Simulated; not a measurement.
YP, LaP, LuP: one prototype (zincblende), with Y, La, Lu on the same site. Each was relaxed with r2SCAN in a plane-wave code, and the gaps are read on those cells (d direct, i indirect). Simulated, non-magnetic, generated structures, which need not be known phases.

```csv
compound,a (Å),"gap, r2SCAN (eV)","gap, HSE06 (eV)","gap, PBE0 (eV)","mean ε∞, r2SCAN"
LaP,6.633,1.74 d (W),2.11 d (W),2.77 d (W),7.3
LuP,6.137,1.98 d (X),2.44 d (X),3.13 d (X),6.3
```

Q: Fill in the row for YP.

A:
```csv
compound,a (Å),"gap, r2SCAN (eV)","gap, HSE06 (eV)","gap, PBE0 (eV)","mean ε∞, r2SCAN"
YP,6.290,1.94 d (X),2.37 d (X),3.06 d (X),6.4
```
Y has 4 P at 2.72 Å; P has 4 Y at 2.72 Å.

The runs are scalar-relativistic, without spin-orbit coupling.

The meshes of the hybrids are coarse, so their gaps aren't converged to the digits shown.

Run times: 24 timed runs behind this (inputs of 2 atoms) took 2 s to 2.3 min of wall time each (median 16 s), on 2 threads of Arm Neoverse V1 or Arm Neoverse V2 (where recorded). Some hosts were shared, so the times are rough. The program was a development build.
